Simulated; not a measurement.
Method: DFT PBE, scalar-relativistic, plane waves, PAW. Each cell gets a short relaxation within its symmetry: 420 eV, a coarse mesh through Γ, smearing of 0.2 eV, at most 16 steps to 0.08 eV/Å and 0.8 GPa. No spin polarisation. Energies are free energies per atom, good to about 0.1 eV/atom between metallic cells, end volumes are rough, and groups of ends are read at 0.1 Å.

These relaxed cells of SiSn₂ both derive from the bcc lattice, more or less distorted, and differ in how Si and Sn are arranged on its sites.

Cell 1.

```
CELL_PARAMETERS angstrom
5.39940 0.00000 0.00000
-2.69970 4.67602 0.00000
0.00000 0.00000 2.89291
ATOMIC_POSITIONS crystal
Si 0.00000 0.00000 0.00000
Sn 0.33333 0.66667 0.50000
Sn 0.66667 0.33333 0.50000
```

Cell 2.

```
CELL_PARAMETERS angstrom
-1.73313 1.73313 5.90319
1.73313 -1.73313 5.90319
1.73313 1.73313 -5.90319
ATOMIC_POSITIONS crystal
Si 0.00000 0.00000 0.00000
Sn 0.35671 0.35671 0.00000
Sn 0.64329 0.64329 0.00000
```

Question: Which of the two orders is favoured, and by what margin per atom?

Answer: Cell 2 (I4/mmm) is lower; cell 1 (P6/mmm) lies about 0.16 eV/atom higher. Cell 2, 23.6 Å³/atom: around Si lie 8 Sn at 2.98 Å and 4 Si at 3.47 Å; around Sn lie 4 Si at 2.98 Å and 9 Sn at 3.38–3.52 Å. Cell 1, 24.3 Å³/atom: around Si lie 2 Si at 2.89 Å and 12 Sn at 3.44 Å; Sn is surrounded by 2 Sn at 2.89 Å, 3 Sn at 3.12 Å and 6 Si at 3.44 Å. Another cell of the search lies lower still, by about 0.16 eV/atom.

Cells relaxed within their symmetry can be saddle points. Other orderings may lie lower.

The preference for cell 2 exceeds the stated energy uncertainty, though not by a wide margin, and probably reflects how each arrangement handles the size mismatch between Si and Sn. In cell 1 both elements form chains along the same short axis, so Si–Si and Sn–Sn share a spacing of 2.89 Å. That is close to a normal Sn–Sn bond but far too long for a Si–Si bond, while the Si–Sn contacts are remote at 3.44 Å. Cell 2 instead draws eight Sn atoms to 2.98 Å around each Si and packs more densely. Even these contacts are longer than a normal covalent Si–Sn bond, which suggests delocalised, metallic bonding rather than the directional sp³ bonds both elements favour in the diamond structure.

Because the two cells also differ in their distortion from bcc, the gap is not a pure ordering energy. Nor does it show that a compound would form: Si and Sn are nearly immiscible as solids, and separation into the elements is not tested here.

Run times: of two of the runs behind this (PBE cell relaxation; inputs of 3 atoms), the shorter took 15 s of wall time and the longer 24 s, on one thread of Intel Xeon Platinum 8488C (Sapphire Rapids). Launch command: `dft run input.yaml --threads 1 --pin off --max-ram 2560MiB --backend cpu --events-out ev --progress --plain --runs-dir out`. The hosts were shared, and the program was a development build.
